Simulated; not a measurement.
# Straining CO2 (Pa-3): density functionals against G0W0, part 3 of 4

Does the cheap functional get the change of gap under strain right for CO2 (Pa-3)?

A semilocal functional, HSE06 and G0W0, plane waves, PAW. Known limits of the many-body steps: not at the basis limit; coarse k mesh.

So far. Step 12 (Hydrostatic -3.0 %: G0W0): The gap on the mesh goes from 6.99 eV to 10.51 eV, a correction of +3.53 eV. Between the two edge states, bare exchange in place of the xc potential would open the gap by 10.35 eV, and correlation takes back 6.82 eV. Step 13 (Hydrostatic -3.0 %: HSE06): The gap stands +1.78 eV against PBE.

## (14) Uniaxial along z +4.0 %: relaxing the ions

This step: DFT, PBE, plane waves, PAW; PAW set soft_1.

The cell differs from the one that the last finished run ended in (a 5.332 → 5.497 Å, b 5.332 → 5.497 Å, c 5.332 → 5.717 Å).

Input file input.yaml:

```yaml
crystal:
  lattice:
    - [5.49707328, 0.0, 0.0]
    - [0.0, 5.49707328, 0.0]
    - [0.0, 0.0, 5.7169562112]
  atoms:
    - { symbol: C, position: [0.0, 0.0, 0.0] }
    - { symbol: C, position: [0.5, 0.0, 0.5] }
    - { symbol: C, position: [0.5, 0.5, 0.0] }
    - { symbol: C, position: [0.0, 0.5, 0.5] }
    - { symbol: O, position: [0.1226372784, 0.1226372784, 0.1226372784] }
    - { symbol: O, position: [0.3773627216, 0.8773627216, 0.6226372784] }
    - { symbol: O, position: [0.6226372784, 0.3773627216, 0.8773627216] }
    - { symbol: O, position: [0.8773627216, 0.6226372784, 0.3773627216] }
    - { symbol: O, position: [0.8773627216, 0.8773627216, 0.8773627216] }
    - { symbol: O, position: [0.6226372784, 0.1226372784, 0.3773627216] }
    - { symbol: O, position: [0.3773627216, 0.6226372784, 0.1226372784] }
    - { symbol: O, position: [0.1226372784, 0.3773627216, 0.6226372784] }
kpoints:
  mp_grid: { grid: [4, 4, 4] }
hamiltonian:
  xc: pbe
  pseudopotentials: { kind: paw, paw: { folder: soft_1 } }
scf:
  occupations: { method: fermi_dirac, width: 0.02 }
relax:
  f_tol: 0.01
```

Started as:

```console
$ dft run input.yaml --threads 3 --pin off --max-ram 92160MiB --backend cuda --events-out ev --progress --plain --runs-dir out --devices 1 --max-vram 13GiB
```

Numbers of over 12 decimals in the logs are rounded to 6 here.

Output:

```text
GPUs: using 1 of 1 available (devices: 1).
[...]
GPU FFT provider: cuFFT
GPU libraries: cuBLAS 13.8.2, cuFFT 12.4.0, cuSOLVER 12.3.4
Crystal: 12 atoms, lattice volume = 172.754 Å³
Basis set: ecut = 420 eV, 3375 PW (Γ), exchange–correlation on 80×80×80 points (8 copies of the dense FFT grid, shifted against one another)
Bands: 44, of which v1, the nominal top of the filled ones, is band 32 counted from 1 (31 counted from 0)
[...]
- { symbol: C, position: [0, 0.5, 0.5] }
    - { symbol: O, position: [0.119003, 0.125774, 0.118443] }
    - { symbol: O, position: [0.380997, 0.874226, 0.618443] }
    - { symbol: O, position: [0.619003, 0.374226, 0.881557] }
    - { symbol: O, position: [0.880997, 0.625774, 0.381557] }
    - { symbol: O, position: [0.880997, 0.874226, 0.881557] }
    - { symbol: O, position: [0.619003, 0.125774, 0.381557] }
    - { symbol: O, position: [0.380997, 0.625774, 0.118443] }
    - { symbol: O, position: [0.119003, 0.374226, 0.618443] }
[key lines of the parts left out:]
SCF converged after 2 iterations
Free energy (F): -5539.601541 eV
Fermi energy:    1.480411 eV
```

Run time: 8.2 s. Hardware: 1 × NVIDIA H100 80GB HBM3 (shared by 6 runs) with 3 threads of AMD EPYC 7R13 (Zen 3), shared host; peak memory 0.95 GiB.

Step by step:

```tsv
step	energy less that of the first step (eV)	largest force component (eV/Å)
1	0.0000	0.8964
2	-0.0935	0.1282
3	-0.0955	0.0060
4	-0.0955	0.0060
```

The run keeps the 8 symmetry operations that it works with, so distortions that break them were not tested.

The atoms that moved most (Å):

```tsv
atom	dx	dy	dz	length
O8	0.020	0.017	0.024	0.036
O11	0.020	0.017	-0.024	0.036
O5	-0.020	0.017	-0.024	0.036
O9	0.020	-0.017	0.024	0.036
O6	0.020	-0.017	-0.024	0.036
O12	-0.020	-0.017	-0.024	0.036
O10	-0.020	0.017	0.024	0.036
O7	-0.020	-0.017	0.024	0.036
```

## (15) Uniaxial along z +4.0 %: PBE

Input file input.yaml:

```yaml
crystal:
  lattice:
    - [5.49707328, 0.0, 0.0]
    - [0.0, 5.49707328, 0.0]
    - [0.0, 0.0, 5.7169562112]
  atoms:
    - { symbol: C, position: [0.0, 0.0, 0.0] }
    - { symbol: C, position: [0.5, 0.0, 0.5] }
    - { symbol: C, position: [0.5, 0.5, 0.0] }
    - { symbol: C, position: [0.0, 0.5, 0.5] }
    - { symbol: O, position: [0.1190031571, 0.1257737266, 0.1184433264] }
    - { symbol: O, position: [0.3809968429, 0.8742262734, 0.6184433264] }
    - { symbol: O, position: [0.6190031571, 0.3742262734, 0.8815566736] }
    - { symbol: O, position: [0.8809968429, 0.6257737266, 0.3815566736] }
    - { symbol: O, position: [0.8809968429, 0.8742262734, 0.8815566736] }
    - { symbol: O, position: [0.6190031571, 0.1257737266, 0.3815566736] }
    - { symbol: O, position: [0.3809968429, 0.6257737266, 0.1184433264] }
    - { symbol: O, position: [0.1190031571, 0.3742262734, 0.6184433264] }
kpoints:
  mp_grid: { grid: [4, 4, 4] }
  band_path:
    path:
      - [0.0, 0.0, 0.0]
      - [0.0, 0.5, 0.0]
      - [0.5, 0.5, 0.0]
      - [0.5, 0.5, 0.5]
      - [0.5, 0.0, 0.0]
    npoints: 1
hamiltonian:
  xc: pbe
  pseudopotentials: { kind: paw, paw: { folder: soft_1 } }
scf:
  occupations: { method: fermi_dirac, width: 0.02 }
  n_extra_bands: 8
output:
  eigenvalues: true
  forces: true
  stress: true
```

Output:

```text
[...]
GPUs: using 1 of 1 available (devices: 1).
[...]
GPU FFT provider: cuFFT
GPU libraries: cuBLAS 13.8.2, cuFFT 12.4.0, cuSOLVER 12.3.4
Crystal: 12 atoms, lattice volume = 172.754 Å³
Basis set: ecut = 420 eV, 3375 PW (Γ), exchange–correlation on 80×80×80 points (8 copies of the dense FFT grid, shifted against one another)
[...]
k-point 0: bands = [... 28 lower, -2.1686, -2.1341, -1.9974, -1.9136, 4.8629, 5.9938, 6.0274, 6.0776, ... 4 higher]
  k-point 1: bands = [... 28 lower, -2.1825, -2.1179, -2.0944, -1.9398, 5.2469, 5.9710, 6.1209, 6.1231, ... 4 higher]
  k-point 2: bands = [... 28 lower, -2.2766, -2.2766, -2.0169, -2.0169, 5.9614, 5.9614, 6.1630, 6.1630, ... 4 higher]
  k-point 26: bands = [... 28 lower, -2.2543, -2.2543, -2.2543, -2.2543, 5.9662, 5.9662, 5.9662, 5.9662, ... 4 higher]
[key lines of the parts left out:]
SCF converged after 8 iterations
Free energy (F): -5539.601541 eV
Fermi energy:    1.480484 eV
P = ⅓ Tr σ = 1.6747 GPa (16.747 kbar)
```

It took 7.1 s on 1 × NVIDIA H100 80GB HBM3 (shared by 6 runs) with 3 threads; peak memory 0.93 GiB; 4.8 s of CPU time.

This step gave:

| Property | Result |
| --- | --- |
| pressure | 1.675 GPa |
| gap | 6.777 eV |
| valence top at | Γ |
| conduction bottom at | Γ |
| least direct gap | 6.777 eV |

The gap is direct, at Γ.

## (16) Uniaxial along z +4.0 %: G0W0

This step: G0W0 on PBE, plane waves, PAW; PAW set soft_1.

input.yaml, the sections that differ from step 15:

```yaml
kpoints:
  mp_grid: { grid: [2, 2, 2] }
scf:
  occupations: { method: fixed }
gw:
  n_empty_bands: 624
  ecut_chi: 140
  qp_bands: [v4, c4]
  qp_kpoints: band_edges
  screening: { model: contour_deformation }
# crystal, hamiltonian: as in step 15
# output: removed
```

Output:

```text
GPUs: using 1 of 1 available (devices: 1).
[...]
GPU FFT provider: cuFFT
GPU libraries: cuBLAS 13.8.2, cuFFT 12.4.0, cuSOLVER 12.3.4
Crystal: 12 atoms, lattice volume = 172.754 Å³
Basis set: ecut = 420 eV, 3375 PW (Γ)
Bands: 44, of which v1, the nominal top of the filled ones, is band 32 counted from 1 (31 counted from 0)
Symmetry: 8 space group operations
[...]
k-points: 8
[...]
0    36      6.0777   -11.0220    -3.3731   -17.3539  0.8394     9.0899     9.0364  root
[...]
7    33      5.9663   -10.8725    -3.3370   -17.1338  0.8407     8.9416     8.8905  root
     7    34      5.9663   -10.8725    -3.3370   -17.1338  0.8407     8.9416     8.8905  root
     7    35      5.9663   -10.8725    -3.3370   -17.1338  0.8407     8.9416     8.8905  root
     7    36      5.9663   -10.8725    -3.3370   -17.1338  0.8407     8.9416     8.8905  root
[key lines of the parts left out:]
SCF converged after 8 iterations
Free energy (F): -5539.601351 eV
Fermi energy:    -1.913503 eV
```

The job ended after 14 s (1 × NVIDIA H100 80GB HBM3 (shared by 6 runs) with 3 threads; peak memory 1.8 GiB; 22 s of CPU time).

This step gave:

```
bands summed                                 : 656
RPA ε∞ on this mesh (eigenvalues)            : 1.890, 1.906, 1.916
plane waves in the screening matrix          : 659
G0W0 gap on the mesh                         : 10.48 eV
k of the valence top                         : 0, 0, 0
k of the conduction bottom                   : 0, 0, 0
starting gap on the mesh                     : 6.776 eV
least direct G0W0 gap on the computed points : 10.48 eV
```

The gap on the mesh goes from 6.78 eV to 10.48 eV, a correction of +3.70 eV. Between the two edge states, bare exchange in place of the xc potential would open the gap by 10.09 eV, and correlation takes back 6.39 eV.

## (17) Uniaxial along z +4.0 %: HSE06

This step: DFT, HSE06, plane waves, PAW; PAW set soft_1.

Edit input.yaml of step 16 so:

```diff
@@ -20,4 +20,12 @@
   mp_grid: { grid: [2, 2, 2] }
+  band_path:
+    path:
+      - [0.0, 0.0, 0.0]
+      - [0.0, 0.5, 0.0]
+      - [0.5, 0.5, 0.0]
+      - [0.5, 0.5, 0.5]
+      - [0.5, 0.0, 0.0]
+    npoints: 1
 hamiltonian:
-  xc: pbe
+  xc: hse06
   pseudopotentials: { kind: paw, paw: { folder: soft_1 } }
@@ -25,7 +33,4 @@
   occupations: { method: fixed }
-gw:
-  n_empty_bands: 624
-  ecut_chi: 140
-  qp_bands: [v4, c4]
-  qp_kpoints: band_edges
-  screening: { model: contour_deformation }
+  n_extra_bands: 8
+output:
+  eigenvalues: true
```

Output:

```text
[...]
GPUs: using 1 of 1 available (devices: 1).
[...]
GPU FFT provider: cuFFT
GPU libraries: cuBLAS 13.8.2, cuFFT 12.4.0, cuSOLVER 12.3.4
Crystal: 12 atoms, lattice volume = 172.754 Å³
Basis set: ecut = 420 eV, 3375 PW (Γ)
Bands: 40, of which v1, the nominal top of the filled ones, is band 32 counted from 1 (31 counted from 0)
Symmetry: 8 space group operations
[...]
k-points: 8
[...]
Fermi energy:    -3.152439 eV
[...]
--- Band table (eV; the first three rows and the last of 8) ---
  k-point 0: bands = [... 28 lower, -3.4252, -3.3876, -3.2415, -3.1524, 5.3659, 6.7581, 6.7958, 6.8545, ... 4 higher]
  k-point 1: bands = [... 28 lower, -3.5397, -3.5397, -3.2638, -3.2638, 6.7093, 6.7093, 6.8402, 6.8402, ... 4 higher]
  k-point 2: bands = [... 28 lower, -3.5204, -3.5204, -3.2923, -3.2923, 6.6895, 6.6895, 6.9631, 6.9631, ... 4 higher]
  k-point 7: bands = [... 28 lower, -3.5154, -3.5154, -3.5154, -3.5154, 6.7272, 6.7272, 6.7272, 6.7272, ... 4 higher]
[key lines of the parts left out:]
Free energy (F): -5537.082340 eV
```

Elapsed: 12 s, on 1 × NVIDIA H100 80GB HBM3 (shared by 6 runs) with 3 threads; peak memory 1.2 GiB; 15 s of CPU time.

This step gave:

- gap: 8.518 eV
- valence top at: Γ
- conduction bottom at: Γ
- least direct gap: 8.518 eV

The gap stands +1.74 eV against PBE.

## (18) Biaxial in xy +3.0 %: relaxing the ions

This step: DFT, PBE, plane waves, PAW; PAW set soft_1.

The cell differs from the one that the last finished run ended in (a 5.497 → 5.662 Å, b 5.497 → 5.662 Å, c 5.717 → 5.497 Å).

Input file input.yaml:

```yaml
crystal:
  lattice:
    - [5.6619854784, 0.0, 0.0]
    - [0.0, 5.6619854784, 0.0]
    - [0.0, 0.0, 5.49707328]
  atoms:
    - { symbol: C, position: [0.0, 0.0, 0.0] }
    - { symbol: C, position: [0.5, 0.0, 0.5] }
    - { symbol: C, position: [0.5, 0.5, 0.0] }
    - { symbol: C, position: [0.0, 0.5, 0.5] }
    - { symbol: O, position: [0.1226372784, 0.1226372784, 0.1226372784] }
    - { symbol: O, position: [0.3773627216, 0.8773627216, 0.6226372784] }
    - { symbol: O, position: [0.6226372784, 0.3773627216, 0.8773627216] }
    - { symbol: O, position: [0.8773627216, 0.6226372784, 0.3773627216] }
    - { symbol: O, position: [0.8773627216, 0.8773627216, 0.8773627216] }
    - { symbol: O, position: [0.6226372784, 0.1226372784, 0.3773627216] }
    - { symbol: O, position: [0.3773627216, 0.6226372784, 0.1226372784] }
    - { symbol: O, position: [0.1226372784, 0.3773627216, 0.6226372784] }
kpoints:
  mp_grid: { grid: [4, 4, 4] }
hamiltonian:
  xc: pbe
  pseudopotentials: { kind: paw, paw: { folder: soft_1 } }
scf:
  occupations: { method: fermi_dirac, width: 0.02 }
relax:
  f_tol: 0.01
```

Output:

```text
GPUs: using 1 of 1 available (devices: 1).
[...]
GPU FFT provider: cuFFT
GPU libraries: cuBLAS 13.8.2, cuFFT 12.4.0, cuSOLVER 12.3.4
Crystal: 12 atoms, lattice volume = 176.226 Å³
Basis set: ecut = 420 eV, 3431 PW (Γ), exchange–correlation on 80×80×80 points (8 copies of the dense FFT grid, shifted against one another)
Bands: 44, of which v1, the nominal top of the filled ones, is band 32 counted from 1 (31 counted from 0)
[...]
- { symbol: C, position: [0, 0.500000, 0.5] }
    - { symbol: O, position: [0.121138, 0.116518, 0.123302] }
    - { symbol: O, position: [0.378862, 0.883482, 0.623302] }
    - { symbol: O, position: [0.621138, 0.383482, 0.876698] }
    - { symbol: O, position: [0.878862, 0.616518, 0.376698] }
    - { symbol: O, position: [0.878862, 0.883482, 0.876698] }
    - { symbol: O, position: [0.621138, 0.116518, 0.376698] }
    - { symbol: O, position: [0.378862, 0.616518, 0.123302] }
    - { symbol: O, position: [0.121138, 0.383482, 0.623302] }
[key lines of the parts left out:]
SCF converged after 6 iterations
Free energy (F): -5539.636851 eV
Fermi energy:    1.316487 eV
```

It took 7 s on 1 × NVIDIA H100 80GB HBM3 (shared by 6 runs) with 3 threads; peak memory 0.94 GiB.

The steps of the relaxation:

```tsv
step	energy less that of the first step (eV)	largest force component (eV/Å)
1	0.0000	1.2775
2	-0.2011	0.1833
3	-0.2050	0.0137
4	-0.2051	0.0021
```

The run keeps the 8 symmetry operations that it works with, so distortions that break them were not tested.

The atoms that moved most (Å):

```tsv
atom	dx	dy	dz	length
O5	-0.008	-0.035	0.004	0.036
O10	-0.008	-0.035	-0.004	0.036
O12	-0.008	0.035	0.004	0.036
O7	-0.008	0.035	-0.004	0.036
O11	0.008	-0.035	0.004	0.036
O8	0.008	-0.035	-0.004	0.036
O6	0.008	0.035	0.004	0.036
O9	0.008	0.035	-0.004	0.036
```

Final coordinates:

```cif
data_structure
_symmetry_space_group_name_H-M 'P 1'
_symmetry_Int_Tables_number 1
_cell_length_a 5.6620
_cell_length_b 5.6620
_cell_length_c 5.4971
_cell_angle_alpha 90.000
_cell_angle_beta 90.000
_cell_angle_gamma 90.000
_cell_volume 176.23
loop_
_atom_site_label
_atom_site_type_symbol
_atom_site_fract_x
_atom_site_fract_y
_atom_site_fract_z
_atom_site_occupancy
C1 C 0.00000 0.00000 0.00000 1
C2 C 0.50000 0.00000 0.50000 1
C3 C 0.50000 0.50000 0.00000 1
C4 C 0.00000 0.50000 0.50000 1
O5 O 0.12114 0.11652 0.12330 1
O6 O 0.37886 0.88348 0.62330 1
O7 O 0.62114 0.38348 0.87670 1
O8 O 0.87886 0.61652 0.37670 1
O9 O 0.87886 0.88348 0.87670 1
O10 O 0.62114 0.11652 0.37670 1
O11 O 0.37886 0.61652 0.12330 1
O12 O 0.12114 0.38348 0.62330 1
```

## (19) Biaxial in xy +3.0 %: PBE

Input file input.yaml:

```yaml
crystal:
  lattice:
    - [5.6619854784, 0.0, 0.0]
    - [0.0, 5.6619854784, 0.0]
    - [0.0, 0.0, 5.49707328]
  atoms:
    - { symbol: C, position: [0.0, 0.0, 0.0] }
    - { symbol: C, position: [0.5, 0.0, 0.5] }
    - { symbol: C, position: [0.5, 0.5, 0.0] }
    - { symbol: C, position: [0.0, 0.5, 0.5] }
    - { symbol: O, position: [0.1211378037, 0.1165179679, 0.1233015408] }
    - { symbol: O, position: [0.3788621963, 0.8834820321, 0.6233015408] }
    - { symbol: O, position: [0.6211378037, 0.3834820321, 0.8766984592] }
    - { symbol: O, position: [0.8788621963, 0.6165179679, 0.3766984592] }
    - { symbol: O, position: [0.8788621963, 0.8834820321, 0.8766984592] }
    - { symbol: O, position: [0.6211378037, 0.1165179679, 0.3766984592] }
    - { symbol: O, position: [0.3788621963, 0.6165179679, 0.1233015408] }
    - { symbol: O, position: [0.1211378037, 0.3834820321, 0.6233015408] }
kpoints:
  mp_grid: { grid: [4, 4, 4] }
  band_path:
    path:
      - [0.0, 0.0, 0.0]
      - [0.0, 0.5, 0.0]
      - [0.5, 0.5, 0.0]
      - [0.5, 0.5, 0.5]
      - [0.5, 0.0, 0.0]
    npoints: 1
hamiltonian:
  xc: pbe
  pseudopotentials: { kind: paw, paw: { folder: soft_1 } }
scf:
  occupations: { method: fermi_dirac, width: 0.02 }
  n_extra_bands: 8
output:
  eigenvalues: true
  forces: true
  stress: true
  write_density: true
  write_potential: true
  elf: true
  volumetric_format: npy
```

Output:

```text
[...]
GPUs: using 1 of 1 available (devices: 1).
[...]
GPU FFT provider: cuFFT
GPU libraries: cuBLAS 13.8.2, cuFFT 12.4.0, cuSOLVER 12.3.4
Crystal: 12 atoms, lattice volume = 176.226 Å³
Basis set: ecut = 420 eV, 3431 PW (Γ), exchange–correlation on 80×80×80 points (8 copies of the dense FFT grid, shifted against one another)
[...]
k-point 0: bands = [... 28 lower, -2.2952, -2.2802, -2.1336, -2.0745, 4.6927, 5.8728, 5.9047, 5.9320, ... 4 higher]
  k-point 1: bands = [... 28 lower, -2.3123, -2.2579, -2.1802, -2.1457, 5.1121, 5.8473, 5.9662, 6.0359, ... 4 higher]
  k-point 2: bands = [... 28 lower, -2.3935, -2.3935, -2.1897, -2.1897, 5.8467, 5.8467, 6.0803, 6.0803, ... 4 higher]
  k-point 26: bands = [... 28 lower, -2.3980, -2.3980, -2.3980, -2.3980, 5.8392, 5.8392, 5.8392, 5.8392, ... 4 higher]
[key lines of the parts left out:]
SCF converged after 8 iterations
Free energy (F): -5539.636851 eV
Fermi energy:    1.316436 eV
P = ⅓ Tr σ = 1.4151 GPa (14.151 kbar)
```

Run time: 7.5 s. Hardware: 1 × NVIDIA H100 80GB HBM3 (shared by 6 runs) with 3 threads; peak memory 0.95 GiB.

Numbers from this step:

| Item | Value |
| --- | --- |
| pressure | 1.415 GPa |
| gap | 6.767 eV |
| valence top at | Γ |
| conduction bottom at | Γ |
| least direct gap | 6.767 eV |

The gap is direct, at Γ.

## (20) Biaxial in xy +3.0 %: G0W0

This step: G0W0 on PBE, plane waves, PAW; PAW set soft_1.

input.yaml, the sections that differ from step 19:

```yaml
kpoints:
  mp_grid: { grid: [2, 2, 2] }
scf:
  occupations: { method: fixed }
gw:
  n_empty_bands: 624
  ecut_chi: 140
  qp_bands: [v4, c4]
  qp_kpoints: band_edges
  screening: { model: contour_deformation }
# crystal, hamiltonian: as in step 19
# output: removed
```

Output:

```text
GPUs: using 1 of 1 available (devices: 1).
[...]
GPU FFT provider: cuFFT
GPU libraries: cuBLAS 13.8.2, cuFFT 12.4.0, cuSOLVER 12.3.4
Crystal: 12 atoms, lattice volume = 176.226 Å³
Basis set: ecut = 420 eV, 3431 PW (Γ)
Bands: 44, of which v1, the nominal top of the filled ones, is band 32 counted from 1 (31 counted from 0)
Symmetry: 8 space group operations
[...]
k-points: 8
[...]
0    36      5.9321   -10.9795    -3.3370   -17.2956  0.8403     8.9652     8.9112  root
[...]
7    33      5.8393   -10.8597    -3.3104   -17.1227  0.8413     8.8440     8.7920  root
     7    34      5.8393   -10.8597    -3.3104   -17.1227  0.8413     8.8440     8.7920  root
     7    35      5.8393   -10.8597    -3.3104   -17.1227  0.8413     8.8440     8.7920  root
     7    36      5.8393   -10.8597    -3.3104   -17.1227  0.8413     8.8440     8.7920  root
[key lines of the parts left out:]
SCF converged after 9 iterations
Free energy (F): -5539.638640 eV
Fermi energy:    -2.074344 eV
```

Wall time 10 s (1 × NVIDIA H100 80GB HBM3 (shared by 6 runs) with 3 threads); peak memory 1.8 GiB; 16 s of CPU time.

Numbers from this step:

```yaml
bands_summed: 656
rpa_eps_infinity_on_this_mesh_eigenvalues: 1.873, 1.885, 1.891
plane_waves_in_the_screening_matrix: 667
g0w0_gap_on_the_mesh: 10.50 eV
k_of_the_valence_top: 0, 0, 0
k_of_the_conduction_bottom: 0, 0, 0
starting_gap_on_the_mesh: 6.767 eV
least_direct_g0w0_gap_on_the_computed_points: 10.50 eV
```

The gap on the mesh goes from 6.77 eV to 10.50 eV, a correction of +3.73 eV. Between the two edge states, bare exchange in place of the xc potential would open the gap by 10.06 eV, and correlation takes back 6.33 eV.

[end of part 3 of 4]

[Paths, hosts, dates, memory and timing lines, banners, echoed tables and standing remarks are left out of the program output.]

[Logs are printed without paths, hosts, clocks, repeated set-up lines and the standing remarks that a program may print on its own settings, such as how far it seeks lower states.]

[Runs of the session that timed out or met a known fault of the program may be left out.]

[Cells called generated may have been cut or substituted from an entry of the Crystallography Open Database or the Materials Project.]

[Hosts, paths, dates, database ids (printed as entryN), source tags and the programs' standing remarks are cut or masked in the printed files.]
